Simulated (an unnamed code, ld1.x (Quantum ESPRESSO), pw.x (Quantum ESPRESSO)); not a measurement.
## titanium (Ti): does the TM potential hold in the solid?

ld1.x (Quantum ESPRESSO) 7.5 input, shortened:

```
&input
   title='Ti', zed=22., rel=1, dft='PW', iswitch=3,
   config='[Ar] 3d2 4s2 4p0'
 /
 &inputp
   pseudotype=2, tm=.true., lloc=0,
   nlcc=.true., new_core_ps=.true., rcore=2.30
 /
3
4P  2  1   0.00   0.00  2.60  2.60  0.0
3D  3  2   2.00   0.00  2.55  2.55  0.0
4S  1  0   2.00   0.00  2.50  2.50  0.0
 &test
   configts(1)='3d2 4s2 4p0'
 /
```

Crystal test: fcc Ti in pw.x 7.5, no spin, 14³ k-points, Fermi–Dirac smearing 0.01 Ry, cutoffs 55/220 Ry. The reference is all-electron LAPW (unnamed code) with the same functional, mesh and smearing; V0 and B0 come from Birch–Murnaghan fits to the pressures at five volumes. Errors are pseudo minus all-electron; Δ is the rms difference of the E(V) curves that follow from these fits, minima aligned, over ±6 % about the mean V0. Mesh and smearing are coarse, so the numbers serve the comparison and aren't converged zero-temperature values; the lattice is a test structure that the element need not adopt.

All-electron: a0 = 4.008 Å (V0 = 16.10 Å³/atom), B0 = 120.2 GPa.

**Question.** How far does the potential miss the all-electron equation of state?

**Answer.** mean pressure error (GPa): +11.38. The pressure does not cross zero within the volumes sampled, so no fit is given. This is a poor potential for the solid.

```tsv
V (Å³/atom)	P all-electron (GPa)	P pseudo (GPa)
15.284	6.79	20.15
15.686	3.24	15.52
16.088	0.06	11.35
16.490	-2.79	7.60
16.892	-5.35	4.22
```

**Question.** At the middle volume, how do free energy and pressure move when the wave cutoff is lowered (ecutrho kept at four times it)?

**Answer.**

```json
{"cutoff (Ry)": "25", "shift of F (meV/atom)": "+2179.9", "shift of P (GPa)": "-83.03"}
{"cutoff (Ry)": "33", "shift of F (meV/atom)": "+229.7", "shift of P (GPa)": "-15.46"}
{"cutoff (Ry)": "44", "shift of F (meV/atom)": "+2.5", "shift of P (GPa)": "-0.36"}
```

The run at the middle volume (104 k-points, 9 iterations) took about 6 s on one core of a shared host (Neoverse-V2, 96 threads, 742 GiB, load 41).
